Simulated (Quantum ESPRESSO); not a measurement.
Wanted: the native input for a Quantum ESPRESSO 7.5 run.

```
Task                      : single point
Functional                : HSE06
Potentials or basis       : SG15 PBE 1.2
Cutoff                    : 952 eV
Density cutoff            : 3810 eV
k mesh                    : 6 × 6 × 6
Occupations               : fermi-dirac, width 0.05 eV
Spin                      : no spin polarisation
q mesh for exact exchange : 3 × 3 × 3
Cutoff for exact exchange : 1904.8 eV
Mixing beta               : 0.5
Most SCF iterations       : 120
SCF threshold             : 1e-07 Ry
```

Crystal: TePd.

```xyz
2
Lattice="0.0000 3.3106 3.3106 3.3106 0.0000 3.3106 3.3106 3.3106 0.0000" Properties=species:S:1:pos:R:3 pbc="T T T"
Pd    0.0000    0.0000    0.0000
Te    1.6553    1.6553    1.6553
```

Measurements of this composition are mostly on another form, of space group No. 194.

The input as run:

pw.in

```
&CONTROL
  calculation = 'scf'
  prefix = 'pwscf'
  outdir = './tmp'
  pseudo_dir = './pseudo'
  tprnfor = .true.
  disk_io = 'nowf'
/
&SYSTEM
  ibrav = 0
  nat = 2
  ntyp = 2
  ecutwfc = 70
  nbnd = 23
  input_dft = 'hse'
  occupations = 'smearing'
  smearing = 'fd'
  degauss = 0.00367493
  nqx1 = 3
  nqx2 = 3
  nqx3 = 3
  ecutfock = 140
/
&ELECTRONS
  conv_thr = 1d-07
  electron_maxstep = 120
  mixing_beta = 0.5
  adaptive_thr = .true.
/
ATOMIC_SPECIES
Pd   106.4200 Pd_ONCV_PBE-1.2.upf
Te   127.6000 Te_ONCV_PBE-1.2.upf
CELL_PARAMETERS bohr
   0.0000000000    6.2561253429    6.2561253429
   6.2561253429    0.0000000000    6.2561253429
   6.2561253429    6.2561253429    0.0000000000
ATOMIC_POSITIONS bohr
Pd     0.0000000000    0.0000000000    0.0000000000
Te     3.1280626714    3.1280626714    3.1280626714
K_POINTS automatic
6 6 6 0 0 0
```

Potentials or basis: SG15 PBE 1.2.

Command:

```sh
$ OMP_NUM_THREADS=1 mpirun -n 2 pw.x -nk 2 -in pw.in > pw.out
```

It took 14 min on 2 MPI ranks on Arm Neoverse V2 (shared host), peak memory 6.4 GiB a rank.
